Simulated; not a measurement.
**Competing defect configurations in cubic perovskite LiBaF3, charge 0**

Calculated with an electronic-structure code (density functional theory, PAW, plane waves); no spin–orbit coupling unless a column names it. Supercell Ba9Li8F24, charge 0, a = 7.917 Å, b = 7.917 Å, c = 7.917 Å, α = 90.00°, β = 90.00°, γ = 90.00°, the single k point (¼, ¼, ¼). All starts hold the same atoms, so total energies compare directly. Each was relaxed with PBEsol in a fixed cell.

Starts (places in fractions of the cell):
- start 1: Ba started on a F site and F started in the widest void, 1.98 Å apart at the start at (0.250, 0.250, 0.500; 0.000, 0.250, 0.500)
- start 2: Ba started on a Li site and Li started in the widest void, 2.80 Å apart at the start at (0.250, 0.250, 0.250; 0.000, 0.250, 0.000)

Question: Which start is likely to end lowest, and by about how much?

Answer: PBEsol: start 2, by 0.12 eV over the next.

```csv
start,PBEsol energy above the lowest (eV),"moment (μB, PBEsol)",nearest atoms at the end (Å)
start 1,0.12,0 (no spin),"F 2.55, F 2.56, F 2.59, F 2.60"
start 2,0.00,0 (no spin),"F 2.33, F 2.37, F 2.42, F 2.49"
```

 By PBEsol the Boltzmann weight of the second against the lowest is about 0.2 at 1000 K, before site counts and vibrations. In start 1, start 2 an atom moved over 1.2 Å, so the end is another structure than the start's name says.

Nearest atoms count from the first placed atom, else from the first vacant site. Each end is a point of small forces, not tested as a minimum, and a lower structure may exist that no start reached. The ideal cubic host may itself distort, and open points of one kind can be equal by symmetry.

Time and hardware: of two timed runs behind this (PBEsol relaxation; inputs of 41 atoms), the shorter took 99 s of wall time and the longer 1.8 min, on 7 threads of Arm Neoverse V2. Launch command: `dft run in.yaml --threads 7 --pin off --max-ram 13300MiB --runs-dir r --events-out ev --progress --plain`. The machines were shared, and the program was a development build.
